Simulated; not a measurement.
A crystal relaxed with r2SCAN has space group P4/mmm (No. 123) and a = 3.963 Å, c = 5.647 Å.

```tsv
atom	site	x	y	z
Sr	1a	0.0000	0.0000	0.0000
F	4i	0.0000	0.5000	0.7376
Xx	1d	0.5000	0.5000	0.5000
```

The r2SCAN gap is indirect, 7.60 eV (M to Γ), below the direct gap of 7.64 eV at Γ. The HSE06 gap is indirect, 9.06 eV (M to Γ), below the direct gap of 9.09 eV at Γ. With PBE the valence top lies at M and the conduction bottom at Γ, 6.99 eV higher; the smallest vertical gap, at Γ, is 7.03 eV. Meshes: r2SCAN 6×6×4, HSE06 4×4×4, PBE 6×6×4. r2SCAN's ε∞ is 2.2 along all three axes, to this precision.

**Question.** Which element is Xx?
A. Ca
B. Ba
C. Mg
D. Be

**Answer.** A. Xx is Ca: a 6-atom cell of SrCaF4 built on the fluorite structure (relaxed group P4/mmm). Sr is surrounded by 8 F at 2.47 Å; F is surrounded by 2 Ca at 2.39 Å and 2 Sr at 2.47 Å; Ca is surrounded by 8 F at 2.39 Å.

(Calculated; spin-unpolarised; the phase may be known or hypothetical.)

The meshes of the hybrids are coarse, so their gaps aren't converged to the digits shown.

For a response run the program warns that the ground state's bands aren't all converged, so ε∞ carries an extra error.

Run times: 7 timed runs behind this (inputs of 6 atoms) took 3.9 to 51 s of wall time each (median 19 s), on 2 threads of AMD EPYC 7R13 (Zen 3), plus one NVIDIA H100 GPU for 3 of the runs. The hosts were shared, so the times are rough. The program was a development build.
